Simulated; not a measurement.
## PrS2 in the fluorite structure

Computed with an electronic-structure code (plane waves, PAW, 420 eV cutoff): PBE+U (U_eff = 6 eV on Pr 4f), scalar-relativistic, collinear spin, Γ-centred 8×8×8 mesh, 0.05 eV Gaussian smearing. The datasets are the program's generated set soft_2.

```
Pr S
1.0
     0.00000    3.38672    3.38672
     3.38672    0.00000    3.38672
     3.38672    3.38672    0.00000
Pr S
1 2
Cartesian
  0.0000 0.0000 0.0000
  1.6934 1.6934 1.6934
  5.0801 5.0801 5.0801
```

The start was a prototype's sites filled with these elements. The Crystallography Open Database lists the compound in space groups P21/c, Fd-3m, so this is a trial structure.

Magnetic state: ferromagnetic, site spin moments Pr 1.96; S -0.10 μB.

The cell is relaxed to zero pressure at this level.

The electronic state has lower symmetry than the lattice and leaves a non-hydrostatic stress of up to 0.5 GPa in this cell.

Path: Γ–X–U | K–Γ–L–W–X, with Γ = (0.000, 0.000, 0.000), X = (0.500, 0.000, 0.500), U = (0.625, 0.250, 0.625), K = (0.375, 0.375, 0.750), L = (0.500, 0.500, 0.500), W = (0.500, 0.250, 0.750) in reciprocal vectors of the calculation's cell.

Levels between -4 and 4 eV from the Fermi level at the path's named points:
| point | spin | below E_F (eV) | above E_F (eV) |
| --- | --- | --- | --- |
| Γ | up | -3.50 -3.29 -3.12 -3.11 -3.10 | 0.19 0.41 0.51 2.73 2.79 2.86 3.03 3.39 3.43 3.86 |
| Γ | down | -3.17 -3.14 -3.13 | 0.11 0.11 0.14 3.06 3.07 |
| X | up | -3.73 -3.39 -3.14 -2.04 -2.03 -0.43 -0.42 | 0.58 2.90 3.02 3.13 3.28 3.34 3.81 |
| X | down | -3.75 -2.11 -2.09 -0.49 -0.43 | 0.54 3.13 |
| U | up | -3.42 -3.33 -3.19 -2.32 -1.90 -0.96 -0.32 | 0.34 3.00 3.06 3.28 3.31 3.42 3.81 |
| U | down | -3.40 -2.35 -1.96 -1.02 -0.37 | 0.29 3.57 |
| K | up | -3.46 -3.29 -3.13 -2.28 -1.93 -0.99 -0.32 | 0.35 2.97 3.07 3.19 3.38 3.49 3.76 |
| K | down | -3.39 -2.34 -1.96 -1.03 -0.39 | 0.28 3.58 |
| L | up | -3.43 -3.25 -2.38 -2.38 -1.58 -1.33 -0.89 -0.69 | 2.90 3.02 3.32 3.38 3.42 3.44 3.79 |
| L | down | -2.42 -2.40 -1.62 -1.41 -0.96 -0.93 | 3.72 3.76 |
| W | up | -3.33 -3.19 -3.14 -2.87 -1.32 -1.32 -0.32 | 0.43 2.99 3.09 3.30 3.34 3.63 3.86 |
| W | down | -3.18 -2.89 -1.37 -1.35 -0.39 | 0.37 3.90 |

Question: By these bands, is it a metal or an insulator, and if it has a gap, where are the band edges on this path?

Answer: A metal: bands cross the Fermi level.

With a Hubbard U or exact exchange the result depends on the state in which the open shell ends, and a lower one can't be excluded. No spin–orbit coupling, a notable omission for heavy elements. The order of the orbitals lowers the symmetry, along an axis that is one of several equivalent ones. Site moments are of spin, integrated over atomic spheres. The moments were started parallel, and the real magnetic order may be another.

The state of the open shells isn't shown to be the lowest, and forces and pressures are less sure for it.

Time and hardware: the run behind this (3 atoms in its input, 2 SCF iterations) took 39 s (wall time) on 2 threads of Arm Neoverse V2, with a peak memory of 1.1 GiB. Command: `dft run input.yaml --threads 2 --pin off --max-ram 2662MiB --backend cpu --events-out ev --progress --plain --runs-dir out`. The host was shared, and the program was a development build.
